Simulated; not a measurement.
Method: DFT PBE, scalar-relativistic, plane waves, PAW. Cutoff 420 eV, Γ-centred meshes of about 0.25 Å⁻¹ or finer for metals and 0.3 Å⁻¹ for insulators (2π included), Gaussian smearing. No spin polarisation.

Temperature and zero-point effects are left out.

Two forms of KCaZn4 were relaxed alike.

A.

```
CELL_PARAMETERS angstrom
2.79601 -5.66985 0.00000
2.79601 5.66985 0.00000
0.00000 0.00000 4.43590
ATOMIC_POSITIONS crystal
K 0.50000 0.50000 0.00000
Ca 0.00000 0.00000 0.50000
Zn 0.20129 0.79871 0.00000
Zn 0.79871 0.20129 0.00000
Zn 0.00000 0.50000 0.50000
Zn 0.50000 0.00000 0.50000
```

B.

```
CELL_PARAMETERS angstrom
4.21764 0.00000 0.00000
0.00000 4.55801 0.00000
0.00000 0.00000 7.81125
ATOMIC_POSITIONS crystal
K 0.00000 0.00000 0.00000
Ca 0.00000 0.50000 0.50000
Zn 0.50000 0.00000 0.66139
Zn 0.50000 0.50000 0.17492
Zn 0.50000 0.50000 0.82508
Zn 0.50000 0.00000 0.33861
```

Question: Which is lower in energy, and by how much?

Answer: B is lower, by 8 meV/atom. A has space group Cmmm (No. 65), 23.4 Å³/atom and no gap on its mesh; B has space group Pmmm (No. 47), 25.0 Å³/atom and no gap. Counting all near atoms (those within 1.25 times the shortest distance at each site; a plus sign parts nearer from farther groups; a slash parts the counts of unlike sites), A has K 18, Ca 8+4, Zn 4+4/6+2 and B has K 12+2, Ca 12, Zn 3. The lower one is the more open, so pressure narrows the difference. Both come from trial cells of a structure search, whose lowest cell (P6/mmm, 25.9 Å³/atom) lies 60 meV/atom below the lower of the two.

For metals, differences of a few meV/atom aren't resolved. Cells relaxed within their symmetry can be saddle points. Some candidate types were left out of the draw beforehand, so a known form may be missing.

Timing: 3 of the runs behind this (PBE cell relaxation; inputs of 6 atoms) took 2.9 to 3.4 min of wall time each, on one thread of Arm Neoverse V1. Launch command: `dft run input.yaml --threads 1 --pin off --max-ram 2560MiB --backend cpu --events-out ev --progress --plain --runs-dir out`. The hosts were shared, and the program was a development build.
